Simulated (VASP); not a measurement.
# Li2S in VASP: one cell, several levels of theory, part 2 of 2

VASP 6.6.1, plane waves, PAW. The steps go on from the part before.

## 3. Single point with r2SCAN

Input file INCAR:

```
ENCUT = 520.000000
SIGMA = 0.010000
EDIFF = 1.00e-07
ALGO = Normal
METAGGA = R2SCAN
PREC = Accurate
IBRION = -1
ISIF = 2
ISMEAR = 0
NBANDS = 13
NELM = 120
NSW = 0
LASPH = .TRUE.
LCHARG = .FALSE.
LWAVE = .FALSE.
LREAL = .FALSE.
```

Input file KPOINTS:

```
KPOINTS created by Atomic Simulation Environment
0
Gamma
8 8 8
0 0 0
```

Input file KPOINTS_OPT:

```
special points
7
Reciprocal
0.0000000000 0.0000000000 0.0000000000 1
0.5000000000 0.0000000000 0.5000000000 1
0.6250000000 0.2500000000 0.6250000000 1
0.3750000000 0.3750000000 0.7500000000 1
0.5000000000 0.5000000000 0.5000000000 1
0.5000000000 0.2500000000 0.7500000000 1
0.0000000000 0.5000000000 0.5000000000 1
```

Input file POSCAR:

```
S  Li
 1.0000000000000000
     0.0000000000000000    2.8452942153806053    2.8452942153806053
     2.8452942153806053    0.0000000000000000    2.8452942153806053
     2.8452942153806053    2.8452942153806053    0.0000000000000000
 S   Li
   1   2
Cartesian
 -0.0000000000000000  0.0000000000000000  0.0000000000000000
  1.4226471076903027  1.4226471076903027  1.4226471076903027
  4.2679413230709082  4.2679413230709082  4.2679413230709082
```

Command:

```console
mpirun -np 1 vasp_std
```

Standard output, without the iteration lines:

```text
POSCAR found type information on POSCAR S Li
 POSCAR found :  2 types and       3 ions
 -----------------------------------------------------------------------------
|                                                                             |
|                                                                             |
|     You enforced a specific xc type in the INCAR file but a different       |
|     I HOPE YOU KNOW WHAT YOU ARE DOING!                                     |
|                                                                             |
 -----------------------------------------------------------------------------

 LDA part: xc-table for (None), standard interpolation
 POSCAR, INCAR and KPOINTS ok, starting setup
 FFT: planning ... GRIDC
 FFT: planning ... GRID_SOFT
 FFT: planning ... GRID
 WAVECAR not read
 entering main loop
 Start KPOINTS_OPT (optional k-point list driver)
k-point batch [1-7\7]
```

OSZICAR:

```text
N       E                     dE             d eps       ncg     rms          rms(c)
DAV:   1     0.436086740291E+02    0.43609E+02   -0.54629E+03   754   0.918E+02
DAV:   2    -0.111870913913E+02   -0.54796E+02   -0.52187E+02   925   0.203E+02
DAV:   3    -0.192437535732E+02   -0.80567E+01   -0.79955E+01  1434   0.507E+01
DAV:   4    -0.194207083073E+02   -0.17695E+00   -0.17682E+00   965   0.109E+01
DAV:   5    -0.194252172022E+02   -0.45089E-02   -0.45088E-02  1211   0.133E+00    0.405E+00
DAV:   6    -0.173490874274E+02    0.20761E+01   -0.73037E-01  1110   0.552E+00    0.398E+00
DAV:   7    -0.173741987146E+02   -0.25111E-01   -0.22838E-01   854   0.267E+00    0.200E+00
DAV:   8    -0.173808075718E+02   -0.66089E-02   -0.12970E-02   889   0.860E-01    0.461E-01
DAV:   9    -0.173816194006E+02   -0.81183E-03   -0.35275E-03   879   0.460E-01    0.335E-01
DAV:  10    -0.173816413424E+02   -0.21942E-04   -0.23286E-04  1161   0.117E-01    0.409E-01
DAV:  11    -0.173816738163E+02   -0.32474E-04   -0.19804E-05   879   0.384E-02    0.334E-01
DAV:  12    -0.173816467594E+02    0.27057E-04   -0.54615E-05   899   0.528E-02    0.107E-01
DAV:  13    -0.173816505691E+02   -0.38097E-05   -0.92179E-06  1064   0.259E-02    0.668E-02
DAV:  14    -0.173816539933E+02   -0.34242E-05   -0.48107E-06   804   0.244E-02    0.341E-03
DAV:  15    -0.173816537630E+02    0.23032E-06   -0.61353E-07  1168   0.794E-03    0.304E-03
DAV:  16    -0.173816531281E+02    0.63487E-06   -0.64933E-08   765   0.298E-03    0.255E-03
DAV:  17    -0.173816531595E+02   -0.31425E-07   -0.55202E-09   462   0.839E-04
   1 F= -.17381653E+02 E0= -.17381653E+02  d E =-.161464-100
       N       E                     dE             ncg
DAV:   1    -0.441999144709E+03   -0.34071E+04      182
DAV:   2    -0.827099216909E+03   -0.38510E+03      212
DAV:   3    -0.884142844764E+03   -0.57044E+02      364
DAV:   4    -0.885267965021E+03   -0.11251E+01      230
DAV:   5    -0.885303363417E+03   -0.35398E-01      290
DAV:   6    -0.885303658745E+03   -0.29533E-03      220
DAV:   7    -0.885303670710E+03   -0.11964E-04      315
DAV:   8    -0.885303670801E+03   -0.91892E-07      246
```

Parts of OUTCAR:

```text
k-points           NKPTS =     29   k-points in BZ     NKDIM =     29   number of bands    NBANDS=     13

   NELECT =      12.0000    total number of electrons

   dimension x,y,z NGX =    30 NGY =   30 NGZ =   30
   dimension x,y,z NGXF=    60 NGYF=   60 NGZF=   60

  energy-cutoff  :      520.00
  volume of cell :       46.07
      direct lattice vectors                 reciprocal lattice vectors
     0.000000000  2.845294215  2.845294215    -0.175728751  0.175728751  0.175728751
     2.845294215  0.000000000  2.845294215     0.175728751 -0.175728751  0.175728751
     2.845294215  2.845294215  0.000000000     0.175728751  0.175728751 -0.175728751

 k-points in reciprocal lattice and weights: KPOINTS created by Atomic Simulation Env
   0.00000000  0.00000000  0.00000000       0.002
   0.12500000  0.00000000  0.00000000       0.016
   0.25000000  0.00000000  0.00000000       0.016
   0.37500000  0.00000000  0.00000000       0.016
   0.50000000  0.00000000  0.00000000       0.008
   0.12500000  0.12500000  0.00000000       0.012
   0.25000000  0.12500000  0.00000000       0.047
   0.37500000  0.12500000  0.00000000       0.047
[... 21 more k-points ...]

 E-fermi :   1.3618

 k-point     1 :       0.0000    0.0000    0.0000
  band No.  band energies     occupation
      1     -44.3916      2.00000
      2     -44.3499      2.00000
      3     -10.2733      2.00000
      4       1.2128      2.00000
      5       1.2128      2.00000
      6       1.2129      2.00000
      7       6.2649      0.00000
      8       8.1228      0.00000
      9       8.1228      0.00000
     10       8.1235      0.00000
     11      12.9761      0.00000
     12      12.9761      0.00000
     13      14.6604      0.00000

 k-point     2 :       0.1250    0.0000    0.0000
  band No.  band energies     occupation
      1     -44.3899      2.00000
      2     -44.3514      2.00000
      3     -10.2154      2.00000
      4       0.6323      2.00000
      5       1.1254      2.00000
      6       1.1255      2.00000
      7       6.6841      0.00000
      8       8.3671      0.00000
      9       8.3676      0.00000
     10       8.4958      0.00000
     11      12.0830      0.00000
     12      12.0832      0.00000
     13      14.8052      0.00000

 k-point     3 :       0.2500    0.0000    0.0000
  band No.  band energies     occupation
      1     -44.3851      2.00000
      2     -44.3556      2.00000
      3     -10.0670      2.00000
      4      -0.4620      2.00000
      5       0.9345      2.00000
      6       0.9345      2.00000
      7       7.3699      0.00000
      8       8.6832      0.00000
      9       8.6838      0.00000
     10       9.3821      0.00000
     11      11.7519      0.00000
     12      11.7522      0.00000
     13      15.2541      0.00000

 k-point     4 :       0.3750    0.0000    0.0000
  band No.  band energies     occupation
      1     -44.3780      2.00000
      2     -44.3621      2.00000
      3      -9.9044      2.00000
      4      -1.3448      2.00000
      5       0.7661      2.00000
      6       0.7662      2.00000
      7       7.9420      0.00000
      8       8.5399      0.00000
      9       8.5403      0.00000
     10      10.1082      0.00000
     11      12.9371      0.00000
     12      12.9374      0.00000
     13      15.8544      0.00000

 k-point     5 :       0.5000    0.0000    0.0000
  band No.  band energies     occupation
      1     -44.3699      2.00000
      2     -44.3698      2.00000
      3      -9.8320      2.00000
      4      -1.6758      2.00000
      5       0.7018      2.00000
      6       0.7019      2.00000
      7       8.1902      0.00000
      8       8.4074      0.00000
      9       8.4078      0.00000
     10      10.3461      0.00000
     11      14.9450      0.00000
     12      14.9452      0.00000
     13      15.2236      0.00000

 k-point     6 :       0.1250    0.1250    0.0000
  band No.  band energies     occupation
      1     -44.3894      2.00000
      2     -44.3518      2.00000
      3     -10.1964      2.00000
      4       0.7452      2.00000
      5       0.9441      2.00000
      6       0.9442      2.00000
      7       6.7779      0.00000
      8       8.2587      0.00000
      9       8.6448      0.00000
     10       8.6452      0.00000
     11      11.1272      0.00000
     12      13.2392      0.00000
     13      15.2256      0.00000

[... the tables of k-points 7 to 29 left out ...]

  Total       -0.0295736     -0.0295736     -0.0295736      0.0000000      0.0000000      0.0000000
  in kB       -1.0284959     -1.0284959     -1.0284959      0.0000000      0.0000000      0.0000000
  external PRESSURE =      -1.0284959 kB  Pullay stress =       0.0000000 kB

 POSITION                                       TOTAL-FORCE (eV/Angst)
 -----------------------------------------------------------------------------------
      0.00000      0.00000      0.00000        -0.000000      0.000000     -0.000000
      1.42265      1.42265      1.42265        -0.000000     -0.000000      0.000000
      4.26794      4.26794      4.26794         0.000000      0.000000     -0.000000
 -----------------------------------------------------------------------------------
    total drift:                                0.000000     -0.000000      0.000000

  FREE ENERGIE OF THE ION-ELECTRON SYSTEM (eV)
  ---------------------------------------------------
  free  energy   TOTEN  =       -17.3816531595 eV

  energy  without entropy=      -17.3816531595  energy(sigma->0) =      -17.38165316
```

It took 86 s on 1 MPI rank of Intel Xeon Platinum 8488C, shared host; peak memory 0.16 GiB.

The levels at the points of KPOINTS_OPT are read from vasprun.xml.

Band energies at the special points (eV, zero at the top of v, the last band that the electrons fill by count):

| point | v−1 | v | c | c+1 |
| --- | --- | --- | --- | --- |
| Γ | 0.00 | 0.00 | 5.05 | 6.91 |
| X | -1.44 | -1.44 | 3.86 | 7.90 |
| U | -1.96 | -1.16 | 5.10 | 8.86 |
| K | -1.96 | -1.16 | 5.10 | 8.86 |
| L | -0.51 | -0.51 | 6.98 | 7.19 |
| W | -1.83 | -1.76 | 5.95 | 8.07 |

Gap with r2SCAN: 3.86 eV, valence top at Γ, conduction bottom at X. Least direct gap: 5.05 eV. Pressure: -0.10 GPa; the forces vanish within 0.01 eV/Å.

## 4. Results

What follows sums up all 2 parts.

```
 level  gap (eV)  pressure (GPa)
   PBE      3.39            0.24
r2SCAN      3.86           -0.10
```

**Reading.** The gap spans 3.39 eV (PBE) to 3.86 eV (r2SCAN).
